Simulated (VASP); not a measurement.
The system is Ni5C2, a slab with vacuum.

```
CELL_PARAMETERS angstrom
2.49200 0.00000 0.00000
-1.24600 2.15814 0.00000
0.00000 0.00000 23.33600
ATOMIC_POSITIONS crystal
Ni 0.00000 0.00000 0.27854
Ni 0.33333 0.66667 0.36570
Ni 0.66667 0.33333 0.45286
Ni 0.00000 0.00000 0.54002
Ni 0.33333 0.66667 0.62719
C 0.33333 0.66667 0.72146
C 0.66667 0.33333 0.72146
```

The cell was built by a generator and needn't be a form met in nature.

Base run:

| Item | Value |
| --- | --- |
| Program | VASP 6.6.1 |
| Functional | optB86b-vdW |
| Potentials or basis | VASP PAW PBE potentials, release 64 (Ni, C) |
| Cutoff | 520 eV |
| k mesh | 12 × 12 × 1 |
| Occupations | fermi-dirac, width 0.05 eV |
| Spin | collinear spin, ferromagnetic start |
| Starting moments | [1.0, 1.0, 1.0, 1.0, 1.0, 0.0, 0.0] μB |

Its results: band gap on the k mesh none (metal or under the smearing width); net moment 3.14 μB per cell; site moments Ni +0.66, +0.68, +0.65, +0.63, +0.55; C -0.02, +0.03 μB; largest force 0.319 eV/Å.

Problem. The run is repeated on the same cell with these changes: functional from optB86b-vdW to vdW-DF2. What comes out?

Solution. Band gap on the k mesh none (metal or under the smearing width); net moment 2.79 μB per cell; site moments Ni +0.60, +0.62, +0.58, +0.55, +0.50; C -0.02, +0.03 μB; largest force 0.421 eV/Å.

Caveats: the PAW data sets were made with another functional, which shifts forces and pressure a little.

Wall-clock times with 7 atoms in the input: optB86b-vdW single point, 10 min; vdW-DF2 single point, 11 min. They ran on one MPI rank of AMD EPYC 9R45 (Zen 5). Launch command: `mpirun -np 1 vasp_std > vasp.out`. Each time covers all that its run computed. The hosts were shared with other jobs.
